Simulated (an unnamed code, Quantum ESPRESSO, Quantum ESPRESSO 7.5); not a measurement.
# 2H-WSe2, layer by layer

What does each added layer of 2H-WSe2 bring in screening, and what does it do to the gap?

Calculated with Quantum ESPRESSO 7.5; plane-wave DFT, LDA, GBRV ultrasoft pseudopotentials (geometry by the unnamed code with PAW datasets; geometry under PBE and PBE-D3(BJ)).

### 1. Set-up

The cell holds 3 atoms: 2 Se and 1 W. Its edges and angles: a = 3.320 Å, b = 3.320 Å, c = 20.740 Å, α = 90.0°, β = 90.0°, γ = 120.0°. It derives from WSe2. Vacuum lies along c.

### 2. Geometry from the unnamed code, 1 layer

The geometry comes first, from a plane-wave PAW code, so that the later runs on this slab share one structure.

Contents of input.yaml:

```yaml
crystal:
  lattice:
    - [3.32, 0.0, 0.0]
    - [-1.66, 2.8752043406, 0.0]
    - [0.0, 0.0, 20.7403479339]
  atoms:
    - { symbol: Se, position: [0.3333333333, 0.6666666667, 0.4098291903] }
    - { symbol: W, position: [0.0, 0.0, 0.5] }
    - { symbol: Se, position: [0.3333333333, 0.6666666667, 0.5901708097] }
kpoints:
  mp_grid: { grid: [12, 12, 1] }
hamiltonian:
  xc: pbe
scf:
  occupations: { method: fermi_dirac, width: 0.05 }
  convergence: { dr2_threshold: 1.0e-08 }
efield:
  axis: 3
  dipole_correction: true
  ramp_position: 0.97
  ramp_width: 0.04
relax:
  f_tol: 0.01
  cell: { fix: [c, alpha, beta] }
output:
  write_potential: true
  write_density: true
  volumetric_format: npy
```

Command:

```
> dft run input.yaml --threads 8 --pin off --max-ram 16384MiB --backend cpu --events-out ev --progress --plain --runs-dir out
```

Numbers of over 12 decimals in the logs are rounded to 6 here.

Output:

```text
Warning: relax.cell: scf.convergence.dr2_threshold = 1e-8 eV is looser than the 3e-10 eV advised for a relaxation that steers and ends on the stress (1e-10 eV for each atom of the cell: 3). What an SCF threshold leaves in a stress goes as its square root, and in the free energy as the threshold itself, and one threshold admits the most on a small cell: [figures from the program's tests cut] Set scf.convergence.dr2_threshold to 3e-10 eV or tighter. The threshold is an SCF's pass mark: one that does not reach it within its budget of iterations ends unconverged, or closes short of it on a stop that the run arms, and scf.convergence.dr2_threshold's page says what that costs each kind of run
Engine: dft, aarch64-unknown-linux-gnu
Pseudopotentials: kind: paw
Pseudopotential: Se, paw, valence charge 16, recommended cutoff 420 eV (normal), Se.paw
Pseudopotential: W, paw, valence charge 14, recommended cutoff 420 eV (normal), W.paw
Functional definition: PBE
  parameter kappa = 0.804
  parameter beta = 0.066725
  exchange = pbe_x(kappa = kappa, mu = beta*pi^2/3)
  correlation = pbe_c(beta = beta)
Crystal: 3 atoms, lattice volume = 197.981 Å³
Basis set: ecut = 420 eV, 3921 PW (Γ), exchange–correlation on 48×48×288 points (8 copies of the dense FFT grid, shifted against one another)
Bands: 28, of which v1, the nominal top of the filled ones, is band 23 counted from 1 (22 counted from 0)
Symmetry: 6 space group operations
k-points: 19 of 144 (time reversal used)
Non-local potential: Se, projectors of the file, l = 0: 2, l = 1: 2, l = 2: 3, l = 3: 1
Non-local potential: W, projectors of the file, l = 0: 3, l = 1: 2, l = 2: 2, l = 3: 1
PAW form: soft (Blöchl's): semilocal exchange-correlation on the pseudo side does not see the compensation charge
PAW one-centre angular grid: Se, 590 points (default); XC on 64 Gauss nodes
PAW one-centre angular grid: W, 590 points (default); XC on 64 Gauss nodes
Initial density: superposition of atomic densities (neutral atoms: chi_scale 0, normalization atom), corrected by the library's trained network
Initial wavefunctions: pseudopotential atomic-orbital guess
Functional: x = pbe(κ = 0.804, μ = 0.219515), c = pbe(β = 0.066725)
SCF iter   1: F=—  HF=-21324.127525 eV  |F-HF|=—  |Δ(HF+E_count)|=         —  Δρ=3.00e-3  dr2=1.79e-2  ethr=1.77e-3  p=-0.000 e·Å  D=-1.21e-5 V/Å  ΔV_dip=0.00 eV  dr2_dipole=8.77e-10  V_vac-E_F(+/−)=4.46/4.46 eV  ⟨swp⟩=7.9  Hψ=2467  notcnv=0
efield: sawtooth ramp at fractional position 0.9700 (set: `efield.ramp_position`, or a place that a band, a saddle search or an elastic batch's reference lends), width 0.0400; the density the first Hamiltonian is built on has a dipole p = -0.000 e·Å; the dipole correction subtracts the counter field D = -1.21e-5 V/Å, which shifts the + side's vacuum level by +0.00 eV against the − side's; the planar-averaged density in the ramp window peaks in size at 9.6e-6 e/Å³
preconditioner: auto → none  [insulator: Δε(μ)=1.081 eV  Ē_g=7.983 eV  σ=0.050 eV  W_gap=1.00  n_scr=14 (ndim 8)  ℏωp=11.2 eV  f_vac=0.653  D(μ)=0.00/eV (n_scr^D=0)  ε∞_Penn≈3.0]
SCF iter   2: F=—  HF=-21324.145186 eV  |F-HF|=—  |Δ(HF+E_count)|=   1.77e-2  Δρ=4.05e-3  dr2=1.33e-1  ethr=3.90e-5  p=0.000 e·Å  D=7.93e-6 V/Å  ΔV_dip=-0.00 eV  dr2_dipole=2.37e-7  V_vac-E_F(+/−)=4.62/4.62 eV  ⟨swp⟩=2.5  Hψ=1000  notcnv=0  defer=6
SCF iter   3: F=—  HF=-21324.131953 eV  |F-HF|=—  |Δ(HF+E_count)|=   1.32e-2  Δρ=1.44e-3  dr2=7.26e-3  ethr=3.90e-5  p=-0.000 e·Å  D=-8.54e-5 V/Å  ΔV_dip=0.00 eV  dr2_dipole=3.78e-7  V_vac-E_F(+/−)=4.38/4.38 eV  ⟨swp⟩=2.2  Hψ=754  notcnv=0  defer=6
SCF iter   4: F=—  HF=-21324.132839 eV  |F-HF|=—  |Δ(HF+E_count)|=   8.87e-4  Δρ=3.31e-4  dr2=1.58e-4  ethr=1.58e-5  p=0.000 e·Å  D=4.07e-4 V/Å  ΔV_dip=-0.01 eV  dr2_dipole=1.64e-5  V_vac-E_F(+/−)=4.39/4.40 eV  ⟨swp⟩=2.0  Hψ=638  notcnv=0  defer=6
SCF iter   5: F=—  HF=-21324.133126 eV  |F-HF|=—  |Δ(HF+E_count)|=   2.86e-4  Δρ=2.67e-4  dr2=1.72e-3  ethr=3.44e-7  p=-0.002 e·Å  D=-2.23e-3 V/Å  ΔV_dip=0.05 eV  dr2_dipole=5.48e-4  V_vac-E_F(+/−)=4.41/4.37 eV  ⟨swp⟩=3.0  Hψ=808  notcnv=0  defer=6
SCF iter   6: F=—  HF=-21324.132972 eV  |F-HF|=—  |Δ(HF+E_count)|=   1.54e-4  Δρ=4.26e-5  dr2=2.98e-6  ethr=3.44e-7  p=0.000 e·Å  D=4.17e-5 V/Å  ΔV_dip=-0.00 eV  dr2_dipole=2.26e-7  V_vac-E_F(+/−)=4.39/4.39 eV  ⟨swp⟩=2.0  Hψ=628  notcnv=0  defer=6
SCF iter   7: F=—  HF=-21324.132921 eV  |F-HF|=—  |Δ(HF+E_count)|=   5.06e-5  Δρ=6.66e-6  dr2=8.67e-8  ethr=6.48e-9  p=0.000 e·Å  D=4.81e-6 V/Å  ΔV_dip=-0.00 eV  dr2_dipole=1.06e-9  V_vac-E_F(+/−)=4.39/4.39 eV  ⟨swp⟩=2.9  Hψ=965  notcnv=0  defer=6
SCF iter   8: F=-21324.132922 eV  HF=-21324.132921 eV  |F-HF|=4.62e-8  |Δ(HF+E_count)|=   6.43e-8  Δρ=2.33e-6  dr2=4.41e-9  ethr=2.17e-11  p=0.000 e·Å  D=1.28e-6 V/Å  ΔV_dip=-0.00 eV  dr2_dipole=3.62e-11  V_vac-E_F(+/−)=4.39/4.39 eV  ⟨swp⟩=8.1  Hψ=3730  notcnv=0
SCF 1 converged in 8 iterations: F = -21324.132922 eV  dr2 = 4.41e-9
  greatest PAW one-centre occupation: 1.000 electrons in one spin orbital (limit 2), on the Se atom at site 0 (counted from 0), in its partial waves of l = 2
relax step   1: F+E_penalty+E_count = -21324.13292151 eV  Δ(F+E_penalty+E_count) = +0.000e0 eV  max|allowed force component| = 2.510e0 eV/Å  Δτ_max = 0.0000 Å  P = -4.113 GPa  Ω = 197.981 Å³  fix = [c, alpha, beta]  reactions: c -7.599 GPa  (8 SCF iters, accepted)
Crystal: 3 atoms, lattice volume = 196.029 Å³
Basis set: ecut = 420 eV, 3861 PW (Γ), exchange–correlation on 48×48×288 points (8 copies of the dense FFT grid, shifted against one another)
Initial density: handed on by an earlier stage of this run
Initial wavefunctions: those handed on with the density
iter 1 solved again at ethr=6.66e-4 eV; its pass at ethr=3.10e-3 eV (dr2=3.06e-1 eV) is discarded
SCF iter   1: F=—  HF=-21324.703782 eV  |F-HF|=—  |Δ(HF+E_count)|=         —  Δρ=9.06e-3  dr2=3.08e-1  ethr=6.66e-4  p=-0.000 e·Å  D=-4.64e-6 V/Å  ΔV_dip=0.00 eV  dr2_dipole=1.02e-10  V_vac-E_F(+/−)=4.44/4.44 eV  ⟨swp⟩=1.4  Hψ=2877  notcnv=0
efield: sawtooth ramp at fractional position 0.9700 (set: `efield.ramp_position`, or a place that a band, a saddle search or an elastic batch's reference lends), width 0.0400; the density the first Hamiltonian is built on has a dipole p = -0.000 e·Å; the dipole correction subtracts the counter field D = -4.64e-6 V/Å, which shifts the + side's vacuum level by +0.00 eV against the − side's; the planar-averaged density in the ramp window peaks in size at 1.4e-5 e/Å³
[...]
SCF iter   7: F=—  HF=-21324.658472 eV  |F-HF|=—  |Δ(HF+E_count)|=   2.71e-6  Δρ=3.65e-6  dr2=2.26e-8  ethr=6.35e-9  p=-0.000 e·Å  D=-1.03e-5 V/Å  ΔV_dip=0.00 eV  dr2_dipole=2.20e-9  V_vac-E_F(+/−)=4.33/4.33 eV  ⟨swp⟩=2.0  Hψ=654  notcnv=0
SCF iter   8: F=-21324.658472 eV  HF=-21324.658472 eV  |F-HF|=2.84e-10  |Δ(HF+E_count)|=   1.77e-9  Δρ=1.45e-6  dr2=2.03e-9  ethr=2.17e-11  p=-0.000 e·Å  D=-5.56e-6 V/Å  ΔV_dip=0.00 eV  dr2_dipole=5.84e-13  V_vac-E_F(+/−)=4.33/4.33 eV  ⟨swp⟩=10.7  Hψ=3535  notcnv=0
SCF 3 converged in 8 iterations: F = -21324.658472 eV  dr2 = 2.03e-9
  greatest PAW one-centre occupation: 1.000 electrons in one spin orbital (limit 2), on the Se atom at site 2 (counted from 0), in its partial waves of l = 2
relax step   3: F+E_penalty+E_count = -21324.65847196 eV  Δ(F+E_penalty+E_count) = -4.163e-3 eV  max|allowed force component| = 6.427e-2 eV/Å  Δτ_max = 0.0078 Å  P = -0.196 GPa  Ω = 198.836 Å³  energy of the carried Pulay correction = -4.009e-5 eV  fix = [c, alpha, beta]  reactions: c -0.176 GPa  (8 SCF iters, accepted)
[...]
relax step   4: F+E_penalty+E_count = -21324.65913409 eV  Δ(F+E_penalty+E_count) = -6.621e-4 eV  max|allowed force component| = 4.814e-3 eV/Å  Δτ_max = 0.0009 Å  P = -0.006 GPa  Ω = 197.982 Å³  energy of the carried Pulay correction = -4.547e-8 eV  fix = [c, alpha, beta]  reactions: c -0.015 GPa  (7 SCF iters, accepted)
Initial wavefunctions: pseudopotential atomic-orbital guess (no wavefunctions were taken with the density)
iter 1 solved again at ethr=8.38e-8 eV; its pass at ethr=3.10e-3 eV (dr2=3.85e-5 eV) is discarded
SCF iter   1: F=—  HF=-21324.659146 eV  |F-HF|=—  |Δ(HF+E_count)|=         —  Δρ=1.79e-6  dr2=4.89e-9  ethr=8.38e-8  p=-0.000 e·Å  D=-1.90e-6 V/Å  ΔV_dip=0.00 eV  dr2_dipole=6.70e-10  V_vac-E_F(+/−)=4.32/4.32 eV  ⟨swp⟩=5.1  Hψ=4258  notcnv=0
efield: sawtooth ramp at fractional position 0.9700 (set: `efield.ramp_position`, or a place that a band, a saddle search or an elastic batch's reference lends), width 0.0400; the density the first Hamiltonian is built on has a dipole p = -0.000 e·Å; the dipole correction subtracts the counter field D = -1.90e-6 V/Å, which shifts the + side's vacuum level by +0.00 eV against the − side's; the planar-averaged density in the ramp window peaks in size at 1.3e-5 e/Å³
eigensolver tolerance schedule: the retry pair's looser diagonalisation over-reported the residual by 7876.76 of it (diagonalisation noise at 0.27 of the residual, at the tolerance the schedule requests for it); recorded, not acted on — ethr = c·dr2/N_el stays at c = 1.0e-1
preconditioner: auto → none  [insulator: Δε(μ)=1.552 eV  Ē_g=8.702 eV  σ=0.050 eV  W_gap=1.00  n_scr=14 (ndim 8)  ℏωp=11.2 eV  f_vac=0.673  D(μ)=0.00/eV (n_scr^D=0)  ε∞_Penn≈2.7]
SCF iter   2: F=—  HF=-21324.659134 eV  |F-HF|=—  |Δ(HF+E_count)|=   1.18e-5  Δρ=1.67e-6  dr2=4.92e-8  ethr=1.06e-11  p=-0.000 e·Å  D=-1.94e-5 V/Å  ΔV_dip=0.00 eV  dr2_dipole=1.40e-8  V_vac-E_F(+/−)=4.32/4.32 eV  ⟨swp⟩=15.5  Hψ=4547  notcnv=0
SCF iter   3: F=—  HF=-21324.659134 eV  |F-HF|=—  |Δ(HF+E_count)|=   4.13e-9  Δρ=1.05e-6  dr2=1.27e-8  ethr=1.06e-11  p=0.000 e·Å  D=2.17e-6 V/Å  ΔV_dip=-0.00 eV  dr2_dipole=3.53e-9  V_vac-E_F(+/−)=4.32/4.32 eV  ⟨swp⟩=2.8  Hψ=741  notcnv=0
SCF iter   4: F=-21324.659134 eV  HF=-21324.659134 eV  |F-HF|=1.56e-9  |Δ(HF+E_count)|=  9.39e-10  Δρ=4.21e-7  dr2=1.65e-9  ethr=1.06e-11  p=-0.000 e·Å  D=-3.74e-6 V/Å  ΔV_dip=0.00 eV  dr2_dipole=1.21e-10  V_vac-E_F(+/−)=4.32/4.32 eV  ⟨swp⟩=7.4  Hψ=3174  notcnv=0
SCF 5 converged in 4 iterations: F = -21324.659134 eV  dr2 = 1.65e-9
relax step   5: F+E_penalty+E_count = -21324.65913409 eV  Δ(F+E_penalty+E_count) = -1.790e-9 eV  max|allowed force component| = 4.829e-3 eV/Å  Δτ_max = 0.0000 Å  P = -0.005 GPa  Ω = 197.982 Å³  fix = [c, alpha, beta]  reactions: c -0.013 GPa  stress off target by 9.92e-4 GPa on what of the cell is left free  SCF on the basis re-selected at this cell (its energy is not comparable with the rows above)  (4 SCF iters)
basis re-selected at this cell: Δ(F+E_penalty+E_count) = -1.790e-9 eV, ΔP = +0.001 GPa vs the last step (what re-selecting the basis moved, of the pressure what is left beyond the Pulay correction that the steps carried, after the strain that the cell walked since its last selection, with what the two solves' SCF thresholds leave and, on support functions, any second-order correction that the steps lacked; it is no m [...]
WARN: The output density's exchange-correlation potential varies sharply where the density is thin. Do not read a vacuum level from v_tot or v_xc, or from such a field of the output density. On a cell that repeats whose density bears no net charge and no dipole along the vacuum's axis use v_es (v_loc + v_h of the components); under efield.dipole_correction with no amplitude use v_es + v_field, which holds any externa [...]
SCF converged after 4 iterations
Free energy (F): -21324.659134 eV
Harris-Foulkes:  -21324.659134 eV  (|F-HF|=1.56e-9)
Internal energy: -21324.659134 eV  (E = F + TS)
E sigma→0 (E₀):  -21324.659134 eV
Entropy (-TS):   -0.000000 eV (-0.000 meV/atom)
Fermi energy:    1.131905 eV
Dipole field:    D = -0.000019 V/Å  (p = -0.000020 e·Å, saw-weighted, corrected)
Work function:   Φ+ = 4.3198 eV   Φ− = 4.3194 eV
Levels:          The Fermi level and band energies are counted from a zero that moves with the ramp; work functions are not
--- Per-component energies (eV) ---
  E_band       = -1405.479683
  E_kinetic    = 687.590631
  E_local      = -44505.117541  (includes V_loc(G=0)·N_el)
  E_nonlocal   = -1189.875220
  E_hartree    = 21862.759545
  E_xc         = -475.605165
  E_vxc        = -435.513455  (∫ρ·V_xc dr)
  E_paw        = -12385.597697  (= ΣΔE_a)
  E_vpaw       = 311.913653  (= ΣTr[D̂ρ^β])
  E_aug_tail   = -0.001241  (compensation charges beyond the density's cutoff)
  E_efield     = 0.000000  (sawtooth field / dipole correction)
  E_vefield    = 0.000177  (∫n·V_field dr)
  E_ewald      = 14681.187554
  E_smearing   = -0.000000  (= −TS)
  E_closure    = -0.000000  (closes the sum)
  Σ components = -21324.659134   (vs F -21324.659134, Δ=0.00e0)
--- Forces (eV/Å), atoms counted from 1 ---
  atom   1  Se     0.00000000    -0.00000000     0.00482540
  atom   2  W      0.00000000     0.00000000     0.00000694
  atom   3  Se     0.00000000    -0.00000000    -0.00482675
  max |Σ_I F_I| component: 5.60e-6 eV/Å
--- Stress (GPa, compression-positive) ---
       -0.000992       0.000000       0.000000
       -0.000000      -0.000992      -0.000000
        0.000000      -0.000000      -0.013206
  P = ⅓ Tr σ = -0.0051 GPa (-0.051 kbar)
--- Band table (eV; the first three rows and the last of 19) ---
  k-point 0: bands = [... 19 lower, -1.7887, -0.8711, -0.8711, 0.0367, 3.2583, 3.2583, 3.4210, 3.4210, ... 1 higher]
  k-point 1: bands = [... 19 lower, -1.8770, -1.0430, -0.8274, 0.0032, 2.9909, 3.0258, 3.2906, 3.4354, ... 1 higher]
  k-point 2: bands = [... 19 lower, -1.6070, -1.4460, -0.9612, -0.1768, 2.4426, 2.8444, 2.9954, 3.8334, ... 1 higher]
  k-point 18: bands = [... 19 lower, -3.3627, -2.8934, -1.9713, 0.3604, 1.9121, 3.1831, 3.8077, 5.2059, ... 1 higher]
--- Relaxed structure (4 steps of the walk, 4 accepted, 1 SCFs on fresh bases) ---
  F+E_penalty+E_count = -21324.65913409 eV   max|allowed force component| = 4.829e-3 eV/Å   (the final SCF, on the basis selected at the relaxed cell)
  cell:  # Å, volume = 197.9817 Å³
    - [3.320008, 0, 0]
    - [-1.660004, 2.875211, 0]
    - [0, 0, 20.7403479339]
  atoms:
    - { symbol: Se, position: [0.333333, 0.666667, 0.419064] }
    - { symbol: W, position: [0, -2.8783559898885975e-17, 0.500000] }
    - { symbol: Se, position: [0.333333, 0.666667, 0.580936] }
```

The job ended after 5.4 s (8 threads of Arm Neoverse V2, shared host; peak memory 0.63 GiB; 38 s of CPU time).

The steps of the relaxation:

```
step  energy less that of the first step (eV)  largest force component (eV/Å)
   1                                   0.0000                          2.5104
   2                                  -0.5214                          0.2203
   3                                  -0.5255                          0.0643
   4                                  -0.5262                          0.0048
  5*                                  -0.5262                          0.0048
```

Relaxation steps marked * repeat the geometry before them on a plane-wave basis chosen anew for their cell, so energy and pressure can jump there.

The atoms that moved most (Å):

```
atom     dx     dy      dz  length
 Se1  0.000  0.000   0.192   0.192
 Se3  0.000  0.000  -0.192   0.192
```

The relaxed structure:

```xyz
3
Lattice="3.3200 0.0000 0.0000 -1.6600 2.8752 0.0000 0.0000 0.0000 20.7403" Properties=species:S:1:pos:R:3
Se    0.0000    1.9168    8.6915
W     0.0000    0.0000   10.3702
Se    0.0000    1.9168   12.0488
```

Numbers from this step:

| Property | Result |
| --- | --- |
| free energy | -21324.6591 eV |
| Fermi energy | 1.132 eV |
| gap by band count | 1.552 eV |
| symmetry operations | 6 |
| dipole along the normal | -2.03e-5 e·Å |
| vacuum level at the upper face over a Fermi level inside the gap | 4.320 eV |
| vacuum level at the lower face over a Fermi level inside the gap | 4.319 eV |

[end of part 1 of 9]

[Logs are printed without paths, hosts, clocks, repeated set-up lines and the standing remarks that a program may print on its own settings, such as how far it seeks lower states.]

[Hosts, paths, dates, database ids (printed as entryN), source tags and the programs' standing remarks are cut or masked in the printed files.]

[Maps of the electrostatic potential energy from the unnamed code leave out the sawtooth potential of an applied field or a dipole correction, so their vacuum need not be flat; planar profiles and work functions include it.]
